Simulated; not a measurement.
These are results of DFT PBE, scalar-relativistic, plane waves, PAW, not measurements. Settings: cutoff 420 eV, Γ-centred meshes spaced at most about 0.3 Å⁻¹, and about 0.25 Å⁻¹ or finer for metals (2π included), Gaussian smearing. Spin is collinear in cells that carry moments; the others ran without spin or lost their moments.

All energies are static (0 K, no zero-point motion).

Two relaxed structures of Zr4F:

1. (parallel moments up to 0.3 μB)

```xyz
5
Lattice="-1.9087 1.9087 8.0284 1.9087 -1.9087 8.0284 1.9087 1.9087 -8.0284" Properties=species:S:1:pos:R:3 pbc="T T T"
Zr    0.0000    1.9087    4.0142
Zr    1.9087    0.0000    4.0142
Zr    0.0000    0.0000    6.4693
Zr    0.0000    0.0000    9.5875
F     0.0000    0.0000    0.0000
```

2. (no moments)

```xyz
5
Lattice="-2.9823 2.9823 2.9823 2.9823 -2.9823 2.9823 2.9823 2.9823 -2.9823" Properties=species:S:1:pos:R:3 pbc="T T T"
Zr    1.4911    1.4911   -1.4911
Zr   -1.4911    1.4911    1.4911
Zr    1.4911    1.4911    1.4911
Zr    1.4911   -1.4911    1.4911
F     0.0000    0.0000    0.0000
```

Question: Which form is favoured at zero pressure, and by what margin per atom?

Answer: Cell 2 is lower, by 91 meV/atom. Cell 1 has space group I4/mmm (No. 139), 23.4 Å³/atom and no gap on its mesh; cell 2 has space group Im-3m (No. 229), 21.2 Å³/atom and no gap. Counting Zr atoms around F (those within 1.25 times the shortest such distance or 1.15 times the sum of covalent radii, 1.27 where that leaves under three; the shortest distance is added where it exceeds 1.18 times the sum of covalent radii), cell 1 has F 8 from 3.1 Å and cell 2 has F 8. Their magnetic states differ too. The denser one is the lower, and pressure would at first widen the difference. Even the lower one lies +0.19 eV/atom against the reference forms of the elements (uncorrected), so neither is stable at this level. In cell 1, Zr on a site of symmetry -4m2 is surrounded by 4 Zr at 2.70 Å, 4 Zr at 3.11 Å and 4 Zr at 3.82 Å; around Zr on a site of symmetry 4mm lie 5 Zr at 3.11–3.12 Å, 4 F at 3.12 Å and 4 Zr at 3.82 Å; around F lie 8 Zr at 3.12 Å. In cell 2, Zr is surrounded by 2 F at 2.58 Å and 6 Zr at 2.98 Å; F has 8 Zr at 2.58 Å. Both come from invented guesses. The lowest form computed isn't among them: it has space group I4/mmm (No. 139), 22.5 Å³/atom and lies 116 meV/atom below the best shown.

A magnetic state wasn't ruled out in cells without spin, among them Im-3m. The magnetic state reached may not be the lowest. Cells relaxed within their symmetry can be saddle points. Some types were kept out of the candidates beforehand, so the set may lack a known form.
